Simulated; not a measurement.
All numbers below come from DFT PBE, scalar-relativistic, plane waves, PAW. All cells share a 420 eV cutoff and Γ-centred k meshes spaced at most about 0.3 Å⁻¹ (about 0.25 or finer for metals, 2π included). No spin polarisation.

These are static total energies at zero pressure.

Two relaxed structures of Be₂Se₃:

A.

```yaml
crystal:
  lattice:
    - [-1.79699, 4.44009, 3.00299]
    - [1.79699, -4.44009, 3.00299]
    - [1.79699, 4.44009, -3.00299]
  atoms:
    - { symbol: Be, position: [0.56141, 0.73291, 0.82850] }
    - { symbol: Be, position: [0.90441, 0.73291, 0.17150] }
    - { symbol: Se, position: [0.67609, 0.01567, 0.66043] }
    - { symbol: Se, position: [0.35524, 0.01567, 0.33958] }
    - { symbol: Se, position: [0.00285, 0.00285, 0.00000] }
```

B.

```yaml
crystal:
  lattice:
    - [3.70906, 0.00000, 0.00000]
    - [1.85422, 3.28565, 0.00000]
    - [0.07486, 0.81340, 17.14355]
  atoms:
    - { symbol: Be, position: [0.68851, 0.92034, 0.64558] }
    - { symbol: Be, position: [0.39530, 0.91799, 0.14549] }
    - { symbol: Be, position: [0.26210, 0.28544, 0.85532] }
    - { symbol: Be, position: [0.45159, 0.28143, 0.35526] }
    - { symbol: Se, position: [0.00213, 0.27723, 0.60618] }
    - { symbol: Se, position: [0.72636, 0.27491, 0.10613] }
    - { symbol: Se, position: [0.60709, 0.59903, 0.89377] }
    - { symbol: Se, position: [0.79152, 0.59503, 0.39377] }
    - { symbol: Se, position: [0.31719, 0.94683, 0.74933] }
    - { symbol: Se, position: [0.73757, 0.94308, 0.24918] }
```

Problem. Which form is favoured at zero pressure, and by what margin per atom?

Solution. B is lower, by 30 meV/atom. A has space group Imm2 (No. 44), 19.2 Å³/atom and no gap on its mesh; B has space group P1 (No. 1), 20.9 Å³/atom and a gap of 1.01 eV. In A, Be has 4 Se at 2.22–2.26 Å; around Se on a site of symmetry m lie 3 Be at 2.22–2.26 Å; around Se on a site of symmetry mm2 lie 2 Be at 2.22 Å. In B, Be on its first site is surrounded by 4 Se at 2.22–2.31 Å; Be on its second site has 4 Se at 2.22–2.31 Å; Se on its first site is surrounded by 3 Be at 2.25–2.31 Å and 1 Se at 2.70 Å; 7 more sites not described. Origin: A, invented; B, invented, then shaken at random and relaxed again.

The k mesh leaves some 4 meV/atom of noise in the energy of each metallic cell. Weakly bound directions are ill-defined at this level, which has no dispersion term (P1), and this can change margins and order among such cells. Kohn–Sham gaps at this level usually fall short of measured ones. Cells relaxed within their symmetry can be saddle points.
